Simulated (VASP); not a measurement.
# BP: relaxation of the cell

BP, F-43m (no. 216), 2 atoms in the cell. HSE06; PAW potentials P, B (PBE set).

The cell is changed on purpose: volume scaled by 1.02.

What the run is for: cell; Relaxation passes: 2.

## Input

INCAR.step1:
```
SYSTEM = BP
ISMEAR = 0
SIGMA = 0.03
LWAVE = .TRUE.
LCHARG = .FALSE.
PREC = Accurate
LASPH = .TRUE.
LREAL = .FALSE.
ALGO = Normal
EDIFF = 1E-5
NELM = 120
GGA_COMPAT = .FALSE.
ISIF = 2
ENCUT = 580
EFERMI = MIDGAP
GGA = PE
```

INCAR.step2, as INCAR.step1 but for:
```
- EDIFF = 1E-5
- ISIF = 2
+ LHFCALC = .TRUE.
+ HFSCREEN = 0.2
+ NSW = 80
+ EDIFF = 1E-7
+ IBRION = 2
+ ISIF = 3
+ EDIFFG = -0.002
+ NELMIN = 4
+ PRECFOCK = Normal
```

INCAR.step4, as INCAR.step2 but for:
```
- LWAVE = .TRUE.
- NSW = 80
- IBRION = 2
- ISIF = 3
- EDIFFG = -0.002
- NELMIN = 4
+ LWAVE = .FALSE.
+ ISIF = 2
```

KPOINTS:
```
Automatic mesh
0
Gamma
  6 6 6
  0 0 0
```

POSCAR.step1:
```
BP
1.0
    0.0000000000      2.2840269280      2.2840269280
    2.2840269280      0.0000000000      2.2840269280
    2.2840269280      2.2840269280      0.0000000000
P B
1 1
Direct
    0.7500000000      0.7500000000      0.7500000000
    0.0000000000      0.0000000000      0.0000000000
```

Commands (each step's output is kept before the next begins):
```
cat potpaw_PBE.64/P/POTCAR potpaw_PBE.64/B/POTCAR > POTCAR
cp INCAR.step1 INCAR
cp POSCAR.step1 POSCAR
mpirun -np 1 vasp_std > vasp.out
cp INCAR.step2 INCAR
mpirun -np 1 vasp_std > vasp.out
cp CONTCAR POSCAR
mpirun -np 1 vasp_std > vasp.out
cp CONTCAR POSCAR
cp INCAR.step4 INCAR
mpirun -np 1 vasp_std > vasp.out
```

## Result

- Volume (A^3): 23.086
- Pressure left (GPa): -0.01
- Ionic steps: 4
- SCF steps in all: 58

Ionic steps (each pass sets up its plane waves anew for its first cell):

| Pass | Step | Energy (eV) | Volume (A^3/atom) | Pressure (GPa) | SCF steps |
|---|---|---|---|---|---|
| 1 | 1 | -14.84776 | 11.9153 | -5.25 | 11 |
| 1 | 2 | -14.85217 | 11.2549 | 4.63 | 15 |
| 1 | 3 | -14.86030 | 11.5431 | -0.01 | 14 |
| 2 | 4 | -14.85998 | 11.5431 | -0.01 | 4 |

The volume after each pass is 11.5431, 11.5431 A^3/atom.

VASP 6.6.1 took 1636 s on 1 core (Intel Xeon Platinum 8259CL @ 2.50GHz (Skylake/Cascade Lake)), a shared host.
